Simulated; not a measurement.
All numbers below come from an electronic-structure code, DFT PBE, scalar-relativistic, plane waves, PAW. Cutoff 420 eV, Γ-centred meshes of about 0.25 Å⁻¹ or finer for metals and 0.3 Å⁻¹ for insulators (2π included), Gaussian smearing. No spin polarisation.

Temperature and zero-point effects are left out.

Compare these two cells of SiSn7, each relaxed at this level.

A.

```xyz
8
Lattice="6.0676 0.0000 0.0000 0.0000 6.0676 0.0000 0.0000 0.0000 6.0676" Properties=species:S:1:pos:R:3 pbc="T T T"
Si    0.0000    0.0000    0.0000
Sn    0.0000    3.0338    3.0338
Sn    3.0338    0.0000    3.0338
Sn    3.0338    3.0338    0.0000
Sn    3.0338    0.0000    0.0000
Sn    0.0000    3.0338    0.0000
Sn    0.0000    0.0000    3.0338
Sn    3.0338    3.0338    3.0338
```

B.

```xyz
8
Lattice="-3.7380 3.7380 3.7380 3.7380 -3.7380 3.7380 3.7380 3.7380 -3.7380" Properties=species:S:1:pos:R:3 pbc="T T T"
Si    0.0000    0.0000    0.0000
Sn    3.7380    0.0000    0.0000
Sn    0.0000    0.0000    3.7380
Sn    0.0000    3.7380    0.0000
Sn    1.8690    1.8690   -1.8690
Sn    1.8690   -1.8690    1.8690
Sn   -1.8690    1.8690    1.8690
Sn    1.8690    1.8690    1.8690
```

Question: Which is lower in energy, and by how much?

Answer: They are level within the accuracy (under 1 meV/atom apart). A has space group Pm-3m (No. 221), 27.9 Å³/atom and no gap on its mesh; B has Si and Sn ordered on bcc sites, space group Im-3m (No. 229), 26.1 Å³/atom and no gap. Counting Sn atoms around Si (those within 1.25 times the shortest such distance or 1.15 times the sum of covalent radii, 1.27 where that leaves under three; a plus sign parts nearer from farther groups; the shortest distance is added where it exceeds 1.18 times the sum of covalent radii), A has Si 6 from 3.0 Å and B has Si 8+6 from 3.2 Å. Even the lower one lies +0.21 eV/atom against the reference forms of the elements (uncorrected), so neither is stable at this level. Both come from trial cells of a structure search, whose lowest cell (P-43m, 34.4 Å³/atom) lies 145 meV/atom below the lower of the two.

The k mesh leaves some 4 meV/atom of noise in the energy of each metallic cell. Cells relaxed within their symmetry can be saddle points. Some candidate types were left out of the draw beforehand, so a known form may be missing.

Cost: 3 of the runs behind this (PBE cell relaxation; inputs of 8 atoms) took 55 s to 2 min of wall time each, on one thread of Intel Xeon Platinum 8259CL (Skylake/Cascade Lake). Launch command: `dft run input.yaml --threads 1 --pin off --max-ram 2560MiB --backend cpu --events-out ev --progress --plain --runs-dir out`. The hosts were shared, and the program was a development build.
